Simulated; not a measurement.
**What a trial cell of HfRh₃ relaxes into**

Theory: DFT PBE, scalar-relativistic, plane waves, PAW. Cutoff 420 eV, Γ-centred k mesh, Gaussian smearing, no spin polarisation in the final step.

HfRh₃ was placed on the BiF3 (D0_3) structure type (Fm-3m, No. 225), with Hf in place of Bi, Rh in place of F, at a guessed volume.

```
Hf Rh
1.0
     0.00000    3.17489    3.17489
     3.17489    0.00000    3.17489
     3.17489    3.17489    0.00000
Hf Rh
1 3
Direct
  0.00000 0.00000 0.00000
  0.50000 0.50000 0.50000
  0.25000 0.25000 0.25000
  0.75000 0.75000 0.75000
```

Cell and atoms relax at zero pressure; the relaxation can't lower the symmetry of the start.

Energies over the elements count from the elements' standard structures at the same level, with no empirical corrections.

**Question.** What does it relax into?

**Answer.** It keeps Fm-3m (No. 225). The result has the BiF3 (D0_3) structure. Conventional cell: a = 6.327 Å. Hf is coordinated by 8 Rh at 2.74 Å and 6 Rh at 3.16 Å; Rh on Wyckoff site b (1 atom of the primitive cell) has 8 Rh at 2.74 Å and 6 Hf at 3.16 Å; Rh on Wyckoff site c (2 atoms of the primitive cell) has 4 Hf at 2.74 Å, 4 Rh at 2.74 Å and 6 Rh at 3.16 Å.

```
Hf Rh
1.0
     0.00000    3.16355    3.16355
     3.16355    0.00000    3.16355
     3.16355    3.16355    0.00000
Hf Rh
1 3
Direct
  0.00000 0.00000 0.00000
  0.50000 0.50000 0.50000
  0.25000 0.25000 0.25000
  0.75000 0.75000 0.75000
```

**Question.** What are its volume, energy, density and gap?

**Answer.** The volume per atom is 15.83 Å³ and the density is 12.78 g/cm³. The energy over the elements is -0.39 eV/atom and the gap on the 12×12×12 mesh is 0 eV (a metal).

The final run used a 12×12×12 mesh on its 4-atom cell and 0.10 eV smearing. For metals, differences of a few meV/atom aren't resolved. Spin–orbit coupling is left out. Symmetry constrained the relaxation, so the result can be a saddle point. The steps took of the order of 29 core-seconds in all.

Cost: 2 runs of about 0.48 core-minutes in all, on Intel Xeon 6975P-C (Granite Rapids) (shared hosts).